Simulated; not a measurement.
# Be, fcc: geometry optimisation

Method: DFT, BLYP, plane waves (420 eV) with PAW, scalar-relativistic. (PAW data from PBE, frozen cores regenerated.)

k-point mesh 17×17×17, Fermi-Dirac smearing 0.1 eV, no spin polarisation. Cell and atoms relax.

Starting structure:

```yaml
crystal:
  lattice:
    - [0.0, 1.5948182637, 1.5948182637]
    - [1.5948182637, 0.0, 1.5948182637]
    - [1.5948182637, 1.5948182637, 0.0]
  atoms:
    - { symbol: Be, position: [0.0, 0.0, 0.0] }
hamiltonian:
  xc: blyp
  pseudopotentials:
    kind: paw
    paw:
      Be: "pseudopotentials/Be.paw"
basis:
  ecutwfc: 420
  fft_grid_basis: typed
kpoints:
  mp_grid: { grid: [17, 17, 17], shift: [0, 0, 0] }
magnetization:
  spin_polarized: false
scf:
  occupations: { method: fermi_dirac, width: 0.1 }
relax:
  max_steps: 60
  f_tol: 0.01
  cell: {}
output:
  write_density: true
  write_potential: true
  elf: true
  volumetric_format: npy
```

Question: What cell does the relaxation end in?

Answer: Fm-3m with a = 3.160 Å; 7.89 Å³ per atom against 8.11 at the start (-2.7 %).

Question: How much energy does the relaxation gain?

Answer: 2.2 meV per atom.

Path of the relaxation (the plane waves are chosen anew near the end, which can shift the energy a little):

```json
{"step": "0", "E − E(final) (meV/atom)": "2.22", "V (Å³/atom)": "8.113", "P (GPa)": "-3.11", "max force (eV/Å)": "0.000"}
{"step": "1", "E − E(final) (meV/atom)": "0.45", "V (Å³/atom)": "7.992", "P (GPa)": "-1.48", "max force (eV/Å)": "0.000"}
{"step": "2", "E − E(final) (meV/atom)": "-0.06", "V (Å³/atom)": "7.886", "P (GPa)": "0.06", "max force (eV/Å)": "0.000"}
{"step": "3", "E − E(final) (meV/atom)": "-0.06", "V (Å³/atom)": "7.890", "P (GPa)": "0.00", "max force (eV/Å)": "0.000"}
{"step": "4", "E − E(final) (meV/atom)": "0.00", "V (Å³/atom)": "7.890", "P (GPa)": "-0.01", "max force (eV/Å)": "0.000"}
```

The BLYP relaxation behind this took 2.5 s of wall time on 2 threads (processor not recorded). The program was a development build.
